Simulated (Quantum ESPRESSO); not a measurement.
CuF, 2 atoms in the cell. Symmetry: P4/mmm, No. 123, tetragonal system. Conventional cell: a = 2.471 Å, b = 2.471 Å, c = 3.417 Å, α = 90.00°, β = 90.00°, γ = 90.00°. Cu (site symmetry 4/mmm) has 8 F at 2.44 Å and 4 Cu at 2.47 Å as nearest neighbours. F (site symmetry 4/mmm) is surrounded by 8 Cu at 2.44 Å and 4 F at 2.47 Å. The cell was built by a generator and needn't be a form met in nature.

- Program: Quantum ESPRESSO 7.5
- Task: Wannier functions
- Functional: PBEsol
- Potentials or basis: PseudoDojo 0.4.1 SR PBEsol standard
- Cutoff: 1252 eV
- Density cutoff: 5007 eV
- k mesh: 9 × 9 × 6
- Occupations: fermi-dirac, width 0.05 eV
- Spin: no spin polarisation
- Mixing beta: 0.5
- Most SCF iterations: 120
- SCF threshold: 4e-10 Ry
- k mesh for the Wannier functions: 7 × 7 × 5
- Projections: Cu spd, F sp

Potentials or basis: PseudoDojo 0.4.1 SR PBEsol standard.

Command:

```console
$ OMP_NUM_THREADS=1 pw.x -in pw.in > pw.out
$ OMP_NUM_THREADS=1 pw.x -in nscf.in > nscf.out
$ wannier90.x -pp w
$ OMP_NUM_THREADS=1 pw2wannier90.x -in pw2wan.in > pw2wan.out
$ wannier90.x w
$ OMP_NUM_THREADS=1 pw.x -in bands.in > bands.out
```

Hardware: 1 thread of Arm Neoverse V2, with other jobs on the host.

How long does it take, and how much memory?

Wall time 5.7 min on 1 thread of Arm Neoverse V2 (shared host), peak memory 0.24 GiB. Counts: scf iterations 11, k pools 1, bands 20, k points 60, g dense 16775.
